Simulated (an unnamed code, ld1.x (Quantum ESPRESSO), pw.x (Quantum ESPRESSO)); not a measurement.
Equation-of-state test of one ultrasoft potential (C)

C, ultrasoft, made with ld1.x (Quantum ESPRESSO) 7.5 (PBE, scalar-relativistic). Core [He], reference 2s2 2p2. Waves: 2s (bound): rcut 1.05, rcutus 1.15 bohr; 2s channel at 0.65 Ry: rcut 1.05, rcutus 1.15 bohr; 2p (bound): rcut 1.85, rcutus 2.55 bohr; 2p channel at 0.4 Ry: rcut 1.85, rcutus 2.55 bohr; 3d channel at 0.1 Ry: rcut 2.00, rcutus 2.40 bohr; 3d channel at 2.85 Ry: rcut 2.00, rcutus 2.40 bohr. Local part: all-electron potential smoothed inside 1.25 bohr (lloc = -1). Core correction: a·sin(br)/r model core inside 1.15 bohr. Augmentation charge: PSQ, radius 1.10 bohr.

Crystal test: bcc C in pw.x 7.5, no spin, 18³ k-points, Fermi–Dirac smearing 0.01 Ry, cutoffs 40/580 Ry. The lattice is a test structure that the element need not adopt, and mesh and smearing are coarse.

pw.x input:

```
&control
  calculation='scf', prefix='x', pseudo_dir='./', outdir='./tmp', tstress=.true., disk_io='none'
/
&system
  ibrav=0, nat=1, ntyp=1, ecutwfc=40, ecutrho=580, nbnd=9,
  occupations='smearing', smearing='fd', degauss=0.01
/
&electrons
  conv_thr=1e-09, mixing_beta=0.4, electron_maxstep=70
/
ATOMIC_SPECIES
C 1.0 C.UPF
CELL_PARAMETERS angstrom
  -1.17891406 1.17891406 1.17891406
  1.17891406 -1.17891406 1.17891406
  1.17891406 1.17891406 -1.17891406
ATOMIC_POSITIONS crystal
C 0.0000 0.0000 0.0000
K_POINTS automatic
18 18 18 0 0 0
```

```bash
pw.x < C.scf.in > C.scf.out
```

Task: How does the run end?

Result: Failed: no self-consistency to 1e-9 Ry within 70 iterations. The largest radius (2.55 bohr) exceeds half the bond length (1.93 bohr), so the spheres overlap, which is one possible source of error among others. The log shows:

```
     charge density cutoff     =     580.0000  Ry
     scf convergence threshold =      1.0E-09
     Exchange-correlation= PBE
     number of k points=   195  Fermi-Dirac smearing, width (Ry)=  0.0100
     iteration #  1     ecut=    40.00 Ry     beta= 0.40
     total energy              =     -11.17421752 Ry
     estimated scf accuracy    <       0.02302293 Ry
     iteration #  2     ecut=    40.00 Ry     beta= 0.40
     negative rho (up, down):  7.604E-03 0.000E+00
     total energy              =     -11.06410021 Ry
     estimated scf accuracy    <       0.03345691 Ry
     iteration #  3     ecut=    40.00 Ry     beta= 0.40
     negative rho (up, down):  8.147E-02 0.000E+00
     total energy              =     -11.27648051 Ry
     estimated scf accuracy    <       0.03570797 Ry
     iteration #  4     ecut=    40.00 Ry     beta= 0.40
     negative rho (up, down):  9.214E-03 0.000E+00
     total energy              =     -11.24220264 Ry
     estimated scf accuracy    <       0.08054903 Ry
     [... 62 iterations left out ...]
     iteration # 67     ecut=    40.00 Ry     beta= 0.40
     negative rho (up, down):  1.100E-02 0.000E+00
     total energy              =     -11.26651917 Ry
     estimated scf accuracy    <       0.00000006 Ry
     iteration # 68     ecut=    40.00 Ry     beta= 0.40
     negative rho (up, down):  1.100E-02 0.000E+00
     total energy              =     -11.26651912 Ry
     estimated scf accuracy    <       0.00000004 Ry
     iteration # 69     ecut=    40.00 Ry     beta= 0.40
     negative rho (up, down):  1.095E-02 0.000E+00
     total energy              =     -11.26651940 Ry
     estimated scf accuracy    <       0.00000004 Ry
     iteration # 70     ecut=    40.00 Ry     beta= 0.40
     negative rho (up, down):  1.108E-02 0.000E+00
     total energy              =     -11.26651867 Ry
     estimated scf accuracy    <       0.00000007 Ry
     convergence NOT achieved after  70 iterations: stopping
     Message from routine punch:
     Nothing written, as per user request (disk_io='none')
```
